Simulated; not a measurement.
Antifluorite Ag2S was relaxed with 5 functionals in a PAW code, cell and atoms free, the symmetry of the start kept (meshes: PBE 8×8×8, r2SCAN 6×6×6, PBEsol 6×6×6, LDA 6×6×6, HSE06 4×4×4). Values at 0 K without nuclear motion; spin polarisation is off, and the phase may be a hypothetical one.

The r2SCAN result:
```cif
data_structure
_symmetry_space_group_name_H-M 'Fm-3m'
_symmetry_Int_Tables_number 225
_cell_length_a 6.1933
_cell_length_b 6.1933
_cell_length_c 6.1933
_cell_angle_alpha 90.000
_cell_angle_beta 90.000
_cell_angle_gamma 90.000
_cell_volume 237.56
loop_
_atom_site_label
_atom_site_type_symbol
_atom_site_symmetry_multiplicity
_atom_site_Wyckoff_symbol
_atom_site_fract_x
_atom_site_fract_y
_atom_site_fract_z
_atom_site_occupancy
S1 S 4 a 0.00000 0.00000 0.00000 1
Ag1 Ag 8 c 0.25000 0.75000 0.75000 1
```

The symmetry is Fm-3m (No. 225, cubic); a = 6.193 Å in the conventional setting, 19.80 Å³ an atom. S has 8 Ag at 2.68 Å; Ag has 4 S at 2.68 Å.

Q: What lattice does LDA give?

A: a = 6.014 Å; the volume differs by -8.4 % from r2SCAN's. S is surrounded by 8 Ag at 2.60 Å; Ag is surrounded by 4 S at 2.60 Å.

Q: How does the cell change with HSE06?

A: a = 6.229 Å; the volume differs by +1.8 % from r2SCAN's. S has 8 Ag at 2.70 Å; Ag has 4 S at 2.70 Å.

Q: Held at the r2SCAN cell, what mean stress do LDA and PBE find, and does its sign point to their own minimum?

A: Yes. LDA -6.66 GPa, and its relaxed volume is -8.4 % from r2SCAN's; PBE +1.39 GPa, and its relaxed volume is +2.1 % from r2SCAN's. Compression counts positive, so a positive stress asks for a larger cell.

Wall-clock times with 3 atoms in the input: LDA single point, 2.9 s; PBE band structure, 3.2 s; PBEsol relaxation, 5.8 s; LDA relaxation, 6.8 s; PBE relaxation, 8.4 s; r2SCAN relaxation, 14 s; HSE06 relaxation, 62 s. They ran on 2 threads of Arm Neoverse N1. Launch command: `dft run input.yaml --threads 2 --pin off --max-ram 2211MiB --backend cpu --events-out ev --progress --plain --runs-dir out`. The times give a sense of scale, and aren't a controlled comparison. The hosts were shared, and the program was a development build.
